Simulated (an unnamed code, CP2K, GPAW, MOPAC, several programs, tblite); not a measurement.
# What each method gives for Cu₂Se (antifluorite)

Cu₂Se built on the antifluorite prototype, relaxed with r2SCAN in the unnamed code, was computed with several methods. It is cubic, Fm-3m (No. 225); a = 5.775 Å in the conventional setting, 16.05 Å³ an atom. Around Se lie 8 Cu at 2.50 Å; around Cu lie 4 Se at 2.50 Å. The structure was generated, not taken from experiment, and needn't be the ground state; spin polarisation is off.

```cif
data_structure
_symmetry_space_group_name_H-M 'P 1'
_symmetry_Int_Tables_number 1
_cell_length_a 4.0835
_cell_length_b 4.0835
_cell_length_c 4.0835
_cell_angle_alpha 60.000
_cell_angle_beta 60.000
_cell_angle_gamma 60.000
_cell_volume 48.15
loop_
_atom_site_label
_atom_site_type_symbol
_atom_site_fract_x
_atom_site_fract_y
_atom_site_fract_z
_atom_site_occupancy
Se1 Se 0.00000 0.00000 0.00000 1
Cu1 Cu 0.25000 0.25000 0.25000 1
Cu2 Cu 0.75000 0.75000 0.75000 1
```

Gaps and times are for a single point on this cell; volume and bulk modulus come from each method's own relaxation or energy curve at fixed shape. Times are rough, from shared hosts (Arm Neoverse V1), and each method has its own mesh and cell size. PM7 (MOPAC): levels, charges or heat of formation failed a check of plausibility, so no values are given. PM7 (MOPAC), GFN1-xTB (tblite), GFN2-xTB (tblite) treat a cluster of cells at its zone centre, which samples few k points: where these miss a band edge, the gap comes out too large for that reason alone. Gaps from k meshes are read at a limited set of points (mesh, symmetry points, PBE's band edges), so each method's own least gap may be somewhat smaller. xTB and the PM methods were fitted mostly to molecules, and can miss a solid's gap by electronvolts. Minimal bases can be far off for gaps. d marks a direct gap, i an indirect one (no mark: not told apart), a dash a value that wasn't computed or didn't pass its checks.

```tsv
method	kind	gap (eV)	own volume (Å³/atom)	bulk modulus (GPa)	atoms computed	processor time
light PBE (260 eV and a coarse mesh)	light plane-wave	0	–	–	3	1.3 s
PBE	semilocal	0	16.55	82	3	2.9 s
PBE/single zeta (GPAW)	small basis	overlap 0.60	–	–	3	
GFN1-xTB (tblite)	tight binding	0	17.36	82	96	
r2SCAN	semilocal	0	16.05	92	3	8.1 s
GFN2-xTB (tblite)	tight binding	2.39	–	–	96	
PBE/SZV (CP2K)	small basis	0	–	–	3	
PBE/DZVP (CP2K)	small basis	0	16.88	80	3	
PM7 (MOPAC)	semi-empirical	–	–	–	96	
```

Volumes against r2SCAN's: PBE +3.1 %, GFN1-xTB (tblite) +8.2 %, PBE/DZVP (CP2K) +5.2 %.

With PBE and r2SCAN the bands overlap or touch, or nearly. Semilocal functionals can close a real gap, so this doesn't show a metal; small gaps of other methods may in turn close between the points read or with spin-orbit coupling, and the solid may be a semimetal.

Spin-orbit coupling is left out.
